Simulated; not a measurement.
This is a relaxation of cell and atoms with a plane-wave code on a 12-atom cell of Ca3MgF8 built on the fluorite structure (relaxed group Cmmm); the level of theory is PBE. The start is a rough guess from atomic radii.

```yaml
crystal:
  lattice:
    - [3.8073591, -5.38441888, 0.0]
    - [3.8073591, 5.38441888, 0.0]
    - [0.0, 0.0, 3.8073591]
  atoms:
    - { symbol: Mg, position: [0.0, 0.0, 0.0] }
    - { symbol: F, position: [0.375, 0.625, 0.5] }
    - { symbol: F, position: [0.125, 0.875, 0.5] }
    - { symbol: Ca, position: [0.5, 0.0, 0.5] }
    - { symbol: F, position: [0.875, 0.625, 0.0] }
    - { symbol: F, position: [0.625, 0.875, 0.0] }
    - { symbol: Ca, position: [0.0, 0.5, 0.5] }
    - { symbol: F, position: [0.375, 0.125, 0.0] }
    - { symbol: F, position: [0.125, 0.375, 0.0] }
    - { symbol: Ca, position: [0.5, 0.5, 0.0] }
    - { symbol: F, position: [0.875, 0.125, 0.5] }
    - { symbol: F, position: [0.625, 0.375, 0.5] }
kpoints:
  mp_grid: { grid: [4, 4, 6] }
hamiltonian:
  xc: pbe
scf:
  occupations: { method: fermi_dirac, width: 0.02 }
relax:
  f_tol: 0.005
  cell: {}
output:
  write_density: true
  write_potential: true
  elf: true
  volumetric_format: npy
```

The trajectory has 9 recorded frames, each with positions in Å and forces in eV/Å. The last, and any step after a large change of cell, is solved on a basis re-selected at its cell; pressure is positive in compression.

Step 1: energy 0.0 meV/atom from step 1, largest force component 0.871 eV/Å, pressure +1.16 GPa
```xyz
12
Lattice="3.8074 -5.3844 0.0000 3.8074 5.3844 0.0000 0.0000 0.0000 3.8074" Properties=species:S:1:pos:R:3:forces:R:3 pbc="T T T"
Mg    0.0000    0.0000    0.0000    0.0000    0.0000    0.0000
F     3.8074    1.3461    1.9037    0.0000    0.0234    0.0000
F     3.8074    4.0383    1.9037    0.0000    0.8715    0.0000
Ca    1.9037   -2.6922    1.9037    0.0000    0.0000    0.0000
F     5.7110   -1.3461    0.0000    0.6304    0.4233    0.0000
F     5.7110    1.3461    0.0000    0.6304   -0.4233    0.0000
Ca    1.9037    2.6922    1.9037    0.0000    0.0000    0.0000
F     1.9037   -1.3461    0.0000   -0.6304    0.4233    0.0000
F     1.9037    1.3461    0.0000   -0.6304   -0.4233    0.0000
Ca    3.8074    0.0000    0.0000    0.0000    0.0000    0.0000
F     3.8074   -4.0383    1.9037    0.0000   -0.8715    0.0000
F     3.8074   -1.3461    1.9037    0.0000   -0.0234    0.0000
```

Step 2: energy -19.9 meV/atom from step 1, largest force component 0.179 eV/Å, pressure -0.57 GPa
```xyz
12
Lattice="3.8209 -5.4024 0.0000 3.8209 5.4024 0.0000 0.0000 0.0000 3.8206" Properties=species:S:1:pos:R:3:forces:R:3 pbc="T T T"
Mg    0.0000    0.0000    0.0000    0.0000    0.0000    0.0000
F     3.8209    1.3563    1.9103    0.0000    0.0975    0.0000
F     3.8209    4.1508    1.9103    0.0000   -0.0518    0.0000
Ca    1.9104   -2.7012    1.9103    0.0000    0.0000    0.0000
F     5.8050   -1.3039    0.0000    0.1794   -0.0127    0.0000
F     5.8050    1.3039    0.0000    0.1794    0.0127    0.0000
Ca    1.9104    2.7012    1.9103    0.0000    0.0000    0.0000
F     1.8367   -1.3039    0.0000   -0.1794   -0.0127    0.0000
F     1.8367    1.3039    0.0000   -0.1794    0.0127    0.0000
Ca    3.8209    0.0000    0.0000    0.0000    0.0000    0.0000
F     3.8209   -4.1508    1.9103    0.0000    0.0518    0.0000
F     3.8209   -1.3563    1.9103    0.0000   -0.0975    0.0000
```

Step 3: energy -21.3 meV/atom from step 1, largest force component 0.045 eV/Å, pressure -0.11 GPa
```xyz
12
Lattice="3.8045 -5.4129 0.0000 3.8045 5.4129 0.0000 0.0000 0.0000 3.8071" Properties=species:S:1:pos:R:3:forces:R:3 pbc="T T T"
Mg    0.0000    0.0000    0.0000    0.0000    0.0000    0.0000
F     3.8045    1.3695    1.9036    0.0000   -0.0225    0.0000
F     3.8045    4.1578    1.9036    0.0000   -0.0450    0.0000
Ca    1.9023   -2.7065    1.9036    0.0000    0.0000    0.0000
F     5.8078   -1.3057    0.0000    0.0111    0.0093    0.0000
F     5.8078    1.3057    0.0000    0.0111   -0.0093    0.0000
Ca    1.9023    2.7065    1.9036    0.0000    0.0000    0.0000
F     1.8013   -1.3057    0.0000   -0.0111    0.0093    0.0000
F     1.8013    1.3057    0.0000   -0.0111   -0.0093    0.0000
Ca    3.8045    0.0000    0.0000    0.0000    0.0000    0.0000
F     3.8045   -4.1578    1.9036    0.0000    0.0450    0.0000
F     3.8045   -1.3695    1.9036    0.0000    0.0225    0.0000
```

Step 4: energy -21.6 meV/atom from step 1, largest force component 0.034 eV/Å, pressure +0.03 GPa
```xyz
12
Lattice="3.8007 -5.3933 0.0000 3.8007 5.3933 0.0000 0.0000 0.0000 3.8188" Properties=species:S:1:pos:R:3:forces:R:3 pbc="T T T"
Mg    0.0000    0.0000    0.0000    0.0000    0.0000    0.0000
F     3.8007    1.3597    1.9094    0.0000   -0.0136    0.0000
F     3.8007    4.1390    1.9094    0.0000   -0.0338    0.0000
Ca    1.9004   -2.6966    1.9094    0.0000    0.0000    0.0000
F     5.8071   -1.3026    0.0000   -0.0029    0.0153    0.0000
F     5.8071    1.3026    0.0000   -0.0029   -0.0153    0.0000
Ca    1.9004    2.6966    1.9094    0.0000    0.0000    0.0000
F     1.7943   -1.3026    0.0000    0.0029    0.0153    0.0000
F     1.7943    1.3026    0.0000    0.0029   -0.0153    0.0000
Ca    3.8007    0.0000    0.0000    0.0000    0.0000    0.0000
F     3.8007   -4.1390    1.9094    0.0000    0.0338    0.0000
F     3.8007   -1.3597    1.9094    0.0000    0.0136    0.0000
```

Step 5: energy -21.7 meV/atom from step 1, largest force component 0.012 eV/Å, pressure +0.05 GPa
```xyz
12
Lattice="3.7919 -5.3922 0.0000 3.7919 5.3922 0.0000 0.0000 0.0000 3.8278" Properties=species:S:1:pos:R:3:forces:R:3 pbc="T T T"
Mg    0.0000    0.0000    0.0000    0.0000    0.0000    0.0000
F     3.7919    1.3539    1.9139    0.0000    0.0070    0.0000
F     3.7919    4.1337    1.9139    0.0000   -0.0063    0.0000
Ca    1.8959   -2.6961    1.9139    0.0000    0.0000    0.0000
F     5.7960   -1.3026    0.0000   -0.0033    0.0116    0.0000
F     5.7960    1.3026    0.0000   -0.0033   -0.0116    0.0000
Ca    1.8959    2.6961    1.9139    0.0000    0.0000    0.0000
F     1.7878   -1.3026    0.0000    0.0033    0.0116    0.0000
F     1.7878    1.3026    0.0000    0.0033   -0.0116    0.0000
Ca    3.7919    0.0000    0.0000    0.0000    0.0000    0.0000
F     3.7919   -4.1337    1.9139    0.0000    0.0063    0.0000
F     3.7919   -1.3539    1.9139    0.0000   -0.0070    0.0000
```

Step 6: energy -21.7 meV/atom from step 1, largest force component 0.002 eV/Å, pressure 0.00 GPa
```xyz
12
Lattice="3.7853 -5.3952 0.0000 3.7853 5.3952 0.0000 0.0000 0.0000 3.8348" Properties=species:S:1:pos:R:3:forces:R:3 pbc="T T T"
Mg    0.0000    0.0000    0.0000    0.0000    0.0000    0.0000
F     3.7853    1.3537    1.9174    0.0000    0.0025    0.0000
F     3.7853    4.1353    1.9174    0.0000   -0.0020    0.0000
Ca    1.8926   -2.6976    1.9174    0.0000    0.0000    0.0000
F     5.7864   -1.3027    0.0000   -0.0002    0.0016    0.0000
F     5.7864    1.3027    0.0000   -0.0002   -0.0016    0.0000
Ca    1.8926    2.6976    1.9174    0.0000    0.0000    0.0000
F     1.7841   -1.3027    0.0000    0.0002    0.0016    0.0000
F     1.7841    1.3027    0.0000    0.0002   -0.0016    0.0000
Ca    3.7853    0.0000    0.0000    0.0000    0.0000    0.0000
F     3.7853   -4.1353    1.9174    0.0000    0.0020    0.0000
F     3.7853   -1.3537    1.9174    0.0000   -0.0025    0.0000
```

Step 7: energy -21.9 meV/atom from step 1, largest force component 0.002 eV/Å, pressure +0.03 GPa
```xyz
12
Lattice="3.7853 -5.3952 0.0000 3.7853 5.3952 0.0000 0.0000 0.0000 3.8348" Properties=species:S:1:pos:R:3:forces:R:3 pbc="T T T"
Mg    0.0000    0.0000    0.0000    0.0000    0.0000    0.0000
F     3.7853    1.3537    1.9174    0.0000    0.0024    0.0000
F     3.7853    4.1353    1.9174    0.0000   -0.0021    0.0000
Ca    1.8926   -2.6976    1.9174    0.0000    0.0000    0.0000
F     5.7864   -1.3027    0.0000   -0.0001    0.0016    0.0000
F     5.7864    1.3027    0.0000   -0.0001   -0.0016    0.0000
Ca    1.8926    2.6976    1.9174    0.0000    0.0000    0.0000
F     1.7841   -1.3027    0.0000    0.0001    0.0016    0.0000
F     1.7841    1.3027    0.0000    0.0001   -0.0016    0.0000
Ca    3.7853    0.0000    0.0000    0.0000    0.0000    0.0000
F     3.7853   -4.1353    1.9174    0.0000    0.0021    0.0000
F     3.7853   -1.3537    1.9174    0.0000   -0.0024    0.0000
```

Step 8: energy -21.9 meV/atom from step 1, largest force component 0.000 eV/Å, pressure 0.00 GPa
```xyz
12
Lattice="3.7805 -5.3961 0.0000 3.7805 5.3961 0.0000 0.0000 0.0000 3.8403" Properties=species:S:1:pos:R:3:forces:R:3 pbc="T T T"
Mg    0.0000    0.0000    0.0000    0.0000    0.0000    0.0000
F     3.7805    1.3529    1.9201    0.0000    0.0001    0.0000
F     3.7805    4.1355    1.9201    0.0000   -0.0004    0.0000
Ca    1.8903   -2.6981    1.9201    0.0000    0.0000    0.0000
F     5.7800   -1.3032    0.0000    0.0000   -0.0002    0.0000
F     5.7800    1.3032    0.0000    0.0000    0.0002    0.0000
Ca    1.8903    2.6981    1.9201    0.0000    0.0000    0.0000
F     1.7811   -1.3032    0.0000    0.0000   -0.0002    0.0000
F     1.7811    1.3032    0.0000    0.0000    0.0002    0.0000
Ca    3.7805    0.0000    0.0000    0.0000    0.0000    0.0000
F     3.7805   -4.1355    1.9201    0.0000    0.0004    0.0000
F     3.7805   -1.3529    1.9201    0.0000   -0.0001    0.0000
```

Step 9: energy -21.9 meV/atom from step 1, largest force component 0.000 eV/Å, pressure +0.01 GPa
```xyz
12
Lattice="3.7805 -5.3961 0.0000 3.7805 5.3961 0.0000 0.0000 0.0000 3.8403" Properties=species:S:1:pos:R:3:forces:R:3 pbc="T T T"
Mg    0.0000    0.0000    0.0000    0.0000    0.0000    0.0000
F     3.7805    1.3529    1.9201    0.0000    0.0001    0.0000
F     3.7805    4.1355    1.9201    0.0000   -0.0005    0.0000
Ca    1.8903   -2.6981    1.9201    0.0000    0.0000    0.0000
F     5.7800   -1.3032    0.0000    0.0000   -0.0002    0.0000
F     5.7800    1.3032    0.0000    0.0000    0.0002    0.0000
Ca    1.8903    2.6981    1.9201    0.0000    0.0000    0.0000
F     1.7811   -1.3032    0.0000    0.0000   -0.0002    0.0000
F     1.7811    1.3032    0.0000    0.0000    0.0002    0.0000
Ca    3.7805    0.0000    0.0000    0.0000    0.0000    0.0000
F     3.7805   -4.1355    1.9201    0.0000    0.0005    0.0000
F     3.7805   -1.3529    1.9201    0.0000   -0.0001    0.0000
```

In 7 steps the volume changed by +0.4 %; between the first SCF and the last, each on a basis chosen for its cell, the energy fell by 21.9 meV an atom. At the end: the symmetry is Cmmm (No. 65, orthorhombic); a = 7.561 Å, b = 10.792 Å, c = 3.840 Å in the conventional setting, 13.06 Å³ an atom. Mg has 8 F at 2.21–2.30 Å; F has 4 Ca at 2.32–2.35 Å; F has 2 Mg at 2.30 Å and 2 Ca at 2.37 Å; Ca has 8 F at 2.32–2.38 Å; F has 1 Mg at 2.21 Å and 3 Ca at 2.38–2.39 Å; Ca has 8 F at 2.35–2.39 Å.

It took 43 s on 1 × NVIDIA H100 80GB HBM3 with 2 threads of AMD EPYC 7R13 Processor (Zen 3) (shared host), load about 2.7 per core; peak host memory 1.3 GiB.

Computed, not measured; no magnetism was allowed, and whether the structure is a known phase isn't checked.
